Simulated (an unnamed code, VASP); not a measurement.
One calculation of Cr, two programs

File POSCAR:

```
Cr
1.0
    2.0102088612     -3.4069312307      0.0000000000
    2.0102088612      3.4069312307      0.0000000000
    0.0000000000      0.0000000000      4.0257655634
Cr
4
Direct
    0.1525000000      0.8475000000      0.0785000000
    0.6525000000      0.3475000000      0.4215000000
    0.8475000000      0.1525000000      0.9215000000
    0.3475000000      0.6525000000      0.5785000000
```

INCAR.step1

```
PREC     = Accurate       # precision mode
ENCUT    = 600            # plane-wave cutoff, eV
ISMEAR   = 0              # smearing method
SIGMA    = 0.1            # smearing width, eV
LREAL    = F              # projectors in reciprocal space
LASPH    = T              # aspherical terms in the spheres
NELM     = 80             # most SCF steps
GGA      = PE             # functional
ALGO     = Normal         # electronic algorithm
EDIFF    = 1E-4           # SCF threshold, eV
LWAVE    = T              # write WAVECAR
LCHARG   = F              # write CHGCAR
```

File INCAR.step2:

```
PREC     = Accurate       # precision mode
ENCUT    = 600            # plane-wave cutoff, eV
EDIFF    = 1E-7           # SCF threshold, eV
ISMEAR   = 0              # smearing method
SIGMA    = 0.1            # smearing width, eV
LREAL    = F              # projectors in reciprocal space
LASPH    = T              # aspherical terms in the spheres
NELM     = 80             # most SCF steps
ALGO     = Normal         # electronic algorithm
ISIF     = 3              # what is computed and relaxed
LWAVE    = F              # write WAVECAR
LCHARG   = F              # write CHGCAR
METAGGA  = R2SCAN         # meta-GGA
LMIXTAU  = T            
IBRION   = 2              # ionic algorithm
NSW      = 90             # ionic steps
EDIFFG   = -0.04          # ionic threshold
ISTART   = 1
```

Contents of KPOINTS:

```
regular mesh
0
Gamma
  6 6 4
```

Input for the unnamed code:

```yaml
crystal:
  lattice:
    - [2.0102088612, -3.4069312307, 0.0]
    - [2.0102088612, 3.4069312307, 0.0]
    - [0.0, 0.0, 4.0257655634]
  atoms:
    - { symbol: Cr, position: [0.1525, 0.8475, 0.0785] }
    - { symbol: Cr, position: [0.6525, 0.3475, 0.4215] }
    - { symbol: Cr, position: [0.8475, 0.1525, 0.9215] }
    - { symbol: Cr, position: [0.3475, 0.6525, 0.5785] }
basis:
  ecutwfc: 500
kpoints:
  mp_grid: { grid: [6, 6, 4] }
hamiltonian:
  xc: r2scan
scf:
  occupations: { method: gaussian, width: 0.1 }
  lower_state_search: "off"
output:
  forces: true
  stress: true
  eigenvalues: true
relax:
  adjacent_minimum: "off"
  f_tol: 0.04
  max_steps: 70
  cell: { stress_tol: 0.4 }
```

Alike in both runs: task relaxation of cell and atoms; functional r2SCAN; k mesh 6 × 6 × 4; occupations gaussian, width 0.1 eV; no spin polarisation.

|  | VASP | unnamed code |
| --- | --- | --- |
| version | VASP 6.6.1 | unnamed code |
| potentials or method | VASP PAW PBE potentials, release 64 (Cr_pv) | scalar-relativistic, plane waves, PAW |
| plane-wave cutoff (eV) | 600 | 500 |
| valence electrons in the cell | 48 | 56 |

|  | VASP | unnamed code | unnamed code less VASP |
| --- | --- | --- | --- |
| gap on the k mesh at the Fermi level, each at its own relaxed structure (eV) | none | none | - |
| relaxed volume (Å³/atom) | 11.83 | 11.79 | -0.043 |
| relaxed cell length with the largest relative difference (Å) | 2.774 | 2.769 | -0.0049 |
| energy change over the relaxation (meV/atom) | -593 | -599 | -6.0 |

A gap of «none» marks a metal or a gap that the smearing closes. The two sets of potentials don't hold the same shells in valence.

Caveats: the k mesh is coarse (spacing up to 0.39 Å⁻¹), so the values aren't converged; the PAW data sets were made with another functional, which shifts forces and pressure a little (VASP); the run has no spin polarisation. Spin polarisation is off, so any magnetic state and its effect on volume and gap are missing.
